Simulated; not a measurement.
Method: DFT PBE, scalar-relativistic, plane waves, PAW. All cells share a 420 eV cutoff and Γ-centred k meshes spaced about 0.3 Å⁻¹ or finer (0.25 for metals, 2π included). No spin polarisation.

Temperature and zero-point effects are left out.

Two relaxed structures of LaH:

1.

```yaml
crystal:
  lattice:
    - [4.04506, 0.00000, 0.00000]
    - [-2.02253, 3.50312, 0.00000]
    - [0.00000, 0.00000, 6.24473]
  atoms:
    - { symbol: La, position: [0.66667, 0.33333, 0.73376] }
    - { symbol: La, position: [0.33333, 0.66667, 0.26624] }
    - { symbol: H, position: [0.66667, 0.33333, 0.33955] }
    - { symbol: H, position: [0.33333, 0.66667, 0.66044] }
```

2.

```yaml
crystal:
  lattice:
    - [3.84240, 0.00000, 0.00000]
    - [-1.92120, 3.32762, 0.00000]
    - [0.00000, 0.00000, 5.95700]
  atoms:
    - { symbol: La, position: [0.33333, 0.66667, 0.25000] }
    - { symbol: La, position: [0.66667, 0.33333, 0.75000] }
    - { symbol: H, position: [0.00000, 0.00000, 0.00000] }
    - { symbol: H, position: [0.00000, 0.00000, 0.50000] }
```

Task: Which is lower in energy, and by how much?

Result: Cell 1 is lower, by 49 meV/atom. Cell 1 has space group P-3m1 (No. 164), 22.1 Å³/atom and no gap on its mesh; cell 2 has the anti-nickel arsenide type, space group P6_3/mmc (No. 194), 19.0 Å³/atom and no gap. Counting H atoms around La (those within 1.25 times the shortest such distance or 1.15 times the sum of covalent radii), cell 1 has La 4 and cell 2 has La 6. The lower one is the more open, so pressure narrows the difference. In cell 1, around La lie 4 H at 2.38–2.46 Å; H has 4 La at 2.38–2.46 Å. In cell 2, La is surrounded by 6 H at 2.67 Å; H is surrounded by 6 La at 2.67 Å and 2 H at 2.98 Å. Both come from trial cells of a structure search, whose lowest cell (rock salt type, Fm-3m, 18.2 Å³/atom) lies 45 meV/atom below the lower of the two.

With hydrogen, zero-point motion can shift such differences by 10 meV/atom or more. With atoms moved at random, cell 1 and cell 2 came back. Some candidate types were left out of the draw beforehand, so a known form may be missing.

Run times: 3 of the runs behind this (PBE cell relaxation; inputs of 2 to 4 atoms) took 13 to 54 s of wall time each, on one thread of Arm Neoverse V1. Launch command: `dft run input.yaml --threads 1 --pin off --max-ram 2560MiB --backend cpu --events-out ev --progress --plain --runs-dir out`. The hosts were shared with other jobs. The program was a development build.
